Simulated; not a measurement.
Computed with an electronic-structure code, DFT PBE, scalar-relativistic, plane waves, PAW. All cells share a 420 eV cutoff and Γ-centred k meshes spaced about 0.3 Å⁻¹ or finer (0.25 for metals, 2π included). No spin polarisation.

Temperature and zero-point effects are left out.

Two forms of Mg3ZrN3 were relaxed alike.

A.

```yaml
crystal:
  lattice:
    - [4.23380, 0.00000, 0.00000]
    - [0.00000, 4.23380, 0.00000]
    - [0.00000, 0.00000, 5.21223]
  atoms:
    - { symbol: Mg, position: [0.00000, 0.00000, 0.76660] }
    - { symbol: Mg, position: [0.50000, 0.00000, 0.28682] }
    - { symbol: Mg, position: [0.00000, 0.50000, 0.28682] }
    - { symbol: Zr, position: [0.50000, 0.50000, 0.77089] }
    - { symbol: N, position: [0.50000, 0.00000, 0.69273] }
    - { symbol: N, position: [0.00000, 0.50000, 0.69273] }
    - { symbol: N, position: [0.00000, 0.00000, 0.18981] }
```

B.

```yaml
crystal:
  lattice:
    - [-2.22944, 2.24426, 4.43350]
    - [2.22944, -2.24426, 4.43350]
    - [2.22944, 2.24426, -4.43350]
  atoms:
    - { symbol: Mg, position: [0.26422, 0.26422, 0.00000] }
    - { symbol: Mg, position: [0.73578, 0.73578, 0.00000] }
    - { symbol: Mg, position: [0.50000, 0.00000, 0.50000] }
    - { symbol: Zr, position: [0.00000, 0.50000, 0.50000] }
    - { symbol: N, position: [0.75917, 0.25917, 0.50000] }
    - { symbol: N, position: [0.24083, 0.74083, 0.50000] }
    - { symbol: N, position: [0.50000, 0.50000, 0.00000] }
```

Question: Which form is favoured at zero pressure, and by what margin per atom?

Answer: B is lower, by 69 meV/atom. A has space group P4mm (No. 99), 13.3 Å³/atom and no gap on its mesh; B has space group Immm (No. 71), 12.7 Å³/atom and no gap. Counting N atoms around Mg and Zr (those within 1.25 times the shortest such distance or 1.15 times the sum of covalent radii; a slash parts the counts of unlike sites), A has Mg 3/5, Zr 4 and B has Mg 4/5, Zr 4. The denser one is the lower, and pressure would at first widen the difference. Both come from trial cells of a structure search, whose lowest cell (Pm-3m, 12.7 Å³/atom) lies 170 meV/atom below the lower of the two.

Trial moments fell under 0.15 μB along the way in P4mm and Immm; another start might hold them. Cells relaxed within their symmetry can be saddle points. Some structure types and database cells were kept out of the candidates from the start, so a known form may be missing.

Wall time of the runs with 7 atoms in the input, where recorded: PBE single point (2 runs), 18 to 28 s each; PBE cell relaxation (3 runs), 18 s to 4.6 min each. They ran on one thread of Intel Xeon Platinum 8375C (Ice Lake). Launch command: `dft run input.yaml --threads 1 --pin off --max-ram 2560MiB --backend cpu --events-out ev --progress --plain --runs-dir out`. This isn't a like-for-like benchmark. The hosts were shared with other jobs. The program was a development build.
